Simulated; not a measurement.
**MgRh: from a trial structure to a relaxed crystal**

Computed with DFT PBE, scalar-relativistic, plane waves, PAW. Cutoff 420 eV, Γ-centred k mesh, Gaussian smearing, no spin polarisation in the final step.

The start puts MgRh on the rock salt structure type (Fm-3m, No. 225), with Mg in place of Na, Rh in place of Cl, at a guessed volume.

```xyz
2
Lattice="0.0000 2.4670 2.4670 2.4670 0.0000 2.4670 2.4670 2.4670 0.0000" Properties=species:S:1:pos:R:3 pbc="T T T"
Mg    0.0000    0.0000    0.0000
Rh    2.4670    2.4670    2.4670
```

Cell and atoms relax at zero pressure; the relaxation can't lower the symmetry of the start. After a coarse first stage the cell is made exact in the group found at 0.06 Å.

Energies over the elements count from the elements' standard structures at the same level, with no empirical corrections.

Which crystal results?

It keeps Fm-3m (No. 225). The result has the rock salt structure. Conventional cell: a = 5.164 Å. Mg is coordinated by 6 Rh at 2.58 Å; Rh is coordinated by 6 Mg at 2.58 Å.

```cif
data_structure
_symmetry_space_group_name_H-M 'Fm-3m'
_symmetry_Int_Tables_number 225
_cell_length_a 5.1635
_cell_length_b 5.1635
_cell_length_c 5.1635
_cell_angle_alpha 90.000
_cell_angle_beta 90.000
_cell_angle_gamma 90.000
_cell_volume 137.67
loop_
_atom_site_label
_atom_site_type_symbol
_atom_site_symmetry_multiplicity
_atom_site_Wyckoff_symbol
_atom_site_fract_x
_atom_site_fract_y
_atom_site_fract_z
_atom_site_occupancy
Mg1 Mg 4 a 0.00000 0.00000 0.00000 1
Rh1 Rh 4 b 0.50000 0.00000 0.00000 1
```

What are its volume, energy, density and gap?

The volume per atom is 17.21 Å³. The density is 6.14 g/cm³, the energy over the elements is 0.14 eV/atom and the gap on the 18×18×18 mesh is 0 eV (a metal).

The final run used a 18×18×18 mesh on its 2-atom cell and 0.10 eV smearing. The k mesh leaves about 4 meV/atom of noise in metals. Symmetry constrained the relaxation, so the result can be a saddle point.

Cost: 3 runs of about 0.18 core-minutes in all, on Intel Xeon 6975P-C (Granite Rapids) (shared hosts).